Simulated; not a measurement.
## Levels of theory for LuAlAs2 (ordering on rocksalt)

All numbers come from a plane-wave code. All values are calculated for a non-magnetic cell, which may be hypothetical.

The cell is LuAlAs2, ordered on the rocksalt lattice (P4/mmm) with 4 atoms a cell; cell and atoms were relaxed with r2SCAN. The symmetry is P4/mmm (No. 123, tetragonal); conventional cell a = 3.883 Å, c = 5.620 Å, 21.18 Å³ an atom. Al is surrounded by 6 As at 2.75–2.81 Å; As is surrounded by 4 Lu at 2.75 Å and 2 Al at 2.81 Å; Lu is surrounded by 6 As at 2.75–2.81 Å; As is surrounded by 4 Al at 2.75 Å and 2 Lu at 2.81 Å.

Relaxed lattice by functional, symmetry kept:

| functional | k mesh | a (Å) | c (Å) | volume (Å³/atom) |
| --- | --- | --- | --- | --- |
| PBE | 6×6×4 | 3.902 | 5.666 | 21.57 |
| r2SCAN | 6×6×4 | 3.883 | 5.620 | 21.18 |

Gaps on the r2SCAN cell, each the least over its mesh and the special points:
```
  level  k mesh             gap (eV)  kind  edges  least direct gap (eV)
    PBE   6×6×4  none (overlap 1.81)     –      –                      –
PBE+SOC   6×6×4  none (overlap 1.47)     –      –                      –
 r2SCAN   6×6×4  none (overlap 1.74)     –      –                      –
```
All runs use a smearing of 0.02 eV.
Wave cutoffs: 420 eV, 500 eV (r2SCAN).
Points off the special ones are mesh points or PBE's searched band edges, reused at the other levels.

r2SCAN gives no gap: the lowest nominally empty band dips 1.74 eV below the top of the last filled one (its bottom at M–A (0.30 of the way from M), the top at Γ), so the cell is a metal or semimetal at this level. PBE+SOC gives no gap: the lowest nominally empty band dips 1.47 eV below the top of the last filled one (its bottom at M–A (0.30 of the way from M), the top at Γ), so the cell is a metal or semimetal at this level.

No level opens a gap, but no hybrid is among them, and semilocal functionals can close a real gap.

Only the levels marked +SOC include spin-orbit coupling.

Timing: 5 timed runs behind this (inputs of 4 atoms) needed 5.9 to 38 s of wall time each (median 20 s), on 2 threads (processor not recorded). For example: PBE band structure, 5.9 s; r2SCAN single point, 11 s; PBE relaxation, 20 s; r2SCAN relaxation, 38 s. This isn't a like-for-like benchmark. The program was a development build.
